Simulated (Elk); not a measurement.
**A metal with nuclear charge 82.46 (Pb–Bi)**

The nuclei carry fractional charges, and the cell as many electrons: an alchemical model of alloying.

Elk 11.2.3 (with local patches), all-electron APW+lo, PBE, scalar-relativistic bands, R·Kmax = 7.5, lmax = 8, energies extrapolated to zero smearing, Fermi–Dirac smearing of 0.082 eV, spheres of 2.60 bohr, meshes bcc 14×14×14, fcc 13×13×13, hcp 12×12×7; all structures at 31.95 Å³/atom, hcp at c/a = 1.62. For eight real non-magnetic metals such differences agreed with a second LAPW code within 2 meV/atom on the same meshes, but the meshes themselves leave up to 10 meV/atom. N(EF) comes from the interpolated density of states. The volume was set, not relaxed.

Which structure is lowest at this volume?

hcp, 6 meV/atom below fcc, too close to call on these meshes:

| structure | E − E(bcc, no spin) (meV/atom) | N(EF), interpolated DOS (states/eV/atom) |
| --- | --- | --- |
| bcc | 0.0 | 0.65 |
| fcc | -23.0 | 0.58 |
| hcp | -28.6 | 0.61 |

Time and hardware: 3 timed runs behind this took 16 to 32 s of wall time each, on one thread of Arm Neoverse V1. Launch command: `OMP_NUM_THREADS=1 elk`. The hosts were shared with other jobs.
